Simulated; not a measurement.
## Strain and the gap of SrHfN2 (ordering on rocksalt)

SrHfN2 as one 4-atom ordering (R-3m) on the rocksalt lattice, relaxed with r2SCAN. The symmetry is R-3m (No. 166, trigonal); a = 3.341 Å, c = 17.711 Å in the conventional setting, 14.27 Å³ an atom. Around Sr lie 6 N at 2.63 Å; around Hf lie 6 N at 2.26 Å; around N lie 3 Hf at 2.26 Å and 3 Sr at 2.63 Å.

The axes x, y and z are those of this cell:
```yaml
crystal:
  lattice:
    - [1.67060, 0.96452, 5.90375]
    - [-1.67060, 0.96452, 5.90375]
    - [0.00000, -1.92904, 5.90375]
  atoms:
    - { symbol: Sr, position: [0.00000, 0.00000, 0.00000] }
    - { symbol: Hf, position: [0.50000, 0.50000, 0.50000] }
    - { symbol: N, position: [0.23280, 0.23280, 0.23280] }
    - { symbol: N, position: [0.76720, 0.76720, 0.76720] }
```

Unstrained: r2SCAN gives an indirect gap of 0.632 eV, from Γ to F; the least direct gap is 1.232 eV at F. HSE06 gives an indirect gap of 1.187 eV, from Γ to F; the least direct gap is 1.850 eV at F. Meshes: r2SCAN 8×8×8, HSE06 6×6×6. Strains are changes of length per length. After each strain the atoms were relaxed again with r2SCAN in this cell and within any symmetry left, so distortions that break it or need a larger cell weren't tested; points keep the names that they have in the unstrained zone. The cell comes from a prototype generator: it can be a known phase or a hypothetical one. Spin polarisation is off.

Changes of the least gap in eV (an overlap counts as a negative gap):

| strain | volume change (%) | space group | r2SCAN | HSE06 | energy rise, r2SCAN (meV/atom) |
| --- | --- | --- | --- | --- | --- |
| uniaxial +4.0 % along x | +4.0 | C2/m | -0.079 | -0.076 | 22.3 |
| isotropic +2.0 % on every length | +6.1 | R-3m | +0.090 | +0.088 | 25.2 |
| uniaxial +3.0 % along z | +3.0 | R-3m | -0.052 | -0.052 | 14.3 |
| isotropic -1.0 % on every length | -3.0 | R-3m | -0.054 | -0.053 | 6.9 |

Uniaxial +4.0 % along x, other directions held. HSE06: the gap goes from 1.187 to 1.111 eV (-0.076 eV); the F points, equivalent before, split by 162 meV, and the conduction bottom lies at those like (1/2, 1/2, 0); with r2SCAN the top three valence levels at Γ, grouped 2+1 from the top over 198 meV, become 1+1+1 over 213 meV. Stress change with r2SCAN, compression positive: xx -11.98, yy -3.10, zz -2.52, yz -0.20 GPa.

Isotropic +2.0 % on every length. HSE06: the gap goes from 1.187 to 1.275 eV (+0.088 eV); with r2SCAN the top three valence levels at Γ, grouped 2+1 from the top over 198 meV, become 2+1 over 220 meV. Stress change with r2SCAN, compression positive: xx -8.69, yy -8.69, zz -8.89 GPa. For HSE06, dE_g/d ln V = 1.5 eV over this step.

Uniaxial +3.0 % along z, other directions held. HSE06: the gap goes from 1.187 to 1.135 eV (-0.052 eV); with r2SCAN the top three valence levels at Γ, grouped 2+1 from the top over 198 meV, become 2+1 over 348 meV. Stress change with r2SCAN, compression positive: xx -1.78, yy -1.78, zz -10.53 GPa.

Isotropic -1.0 % on every length. HSE06: the gap goes from 1.187 to 1.134 eV (-0.053 eV); with r2SCAN the top three valence levels at Γ, grouped 2+1 from the top over 198 meV, become 2+1 over 185 meV. Stress change with r2SCAN, compression positive: xx +5.31, yy +5.31, zz +5.55 GPa. For HSE06, dE_g/d ln V = 1.8 eV over this step.

The runs are scalar-relativistic, without spin-orbit coupling.

The splittings at Γ are without spin-orbit coupling, which regroups them where it is of like size.

Wall time of the runs with 4 atoms in the input: r2SCAN single point (5 runs), 5.8 to 15 s each; HSE06 single point (5 runs), 2.1 to 2.9 min each. They ran on 4 threads of Arm Neoverse V1. Launch command: `dft run input.yaml --threads 4 --pin off --max-ram 4608MiB --backend cpu --events-out ev --progress --plain --runs-dir out`. The times give a sense of scale, and aren't a controlled comparison. The hosts were shared, so the times are rough. The program was a development build.
